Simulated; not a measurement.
# Be started on a Si site in α-quartz SiO2, 72 atoms, charge 0

All numbers come from an electronic-structure code (PAW, plane waves, no spin–orbit coupling) at the single k point (¼, ¼, ¼) without its symmetry partners. The atoms were relaxed with PBEsol in a fixed cell; other functionals are single points on those atoms unless said otherwise. The valence top and gap of the host come from its small cell on a dense mesh, with the band extrema sought between the mesh points, lined up by the mean potential, PBEsol gap 5.72 eV, HSE06 gap 7.67 eV.

Cell: a = 9.902 Å, b = 9.902 Å, c = 10.886 Å, α = 90.00°, β = 90.00°, γ = 120.00°.

Nearest atoms after relaxation, from the placed atom (for vacancies from the middle of the vacant sites): O at 1.58 Å, O at 1.58 Å, O at 1.59 Å, O at 1.59 Å, Si at 3.04 Å, Si at 3.04 Å, Si at 3.13 Å, Si at 3.13 Å.

Chemical potentials μ are those of reference phases of the elements at zero temperature by the same functional (the usual solids, diamond for C, grey Sn, and the molecules H2, N2, O2, F2, Cl2, Br2 and S8).

```csv
functional,E(defect) − E(host) − Σ nμ + q·E_VBM (eV),monopole (eV),alignment (eV),formation energy at E_F = VBM (eV),moment (μB),"wall time, shared host"
PBEsol,6.40,0.00,0.00,6.40,2.0,4 min on 8 threads of EPYC 7R43 (relaxation)
HSE06,7.15,0.00,0.00,7.15,2.0,9.6 min on 8 threads of EPYC 7R43
```

HSE06 one-electron levels near the gap (the ten most localised at most), from the host's valence top:

```csv
level (eV),spin,filling,atoms sharing it,element of the atom with most weight
-0.24,up,1.00,34.4,spread
-0.23,down,1.00,31.2,spread
-0.19,down,1.00,34.1,spread
-0.13,down,1.00,30.9,spread
-0.04,up,1.00,28.1,spread
0.09,down,1.00,8.6,O
0.28,down,1.00,9.2,O
0.32,down,1.00,9.4,O
2.20,down,0.00,5.5,O
2.24,down,0.00,5.4,O
```

PBEsol tends to spread a hole over several anions where a hybrid would trap it on one, and single points on PBEsol atoms lack that distortion.

All elements are taken at their own reference at once; growth conditions shift these energies, within the limits that competing phases set.

One k point and a cell of this size can leave errors of several tenths of an eV in such numbers.
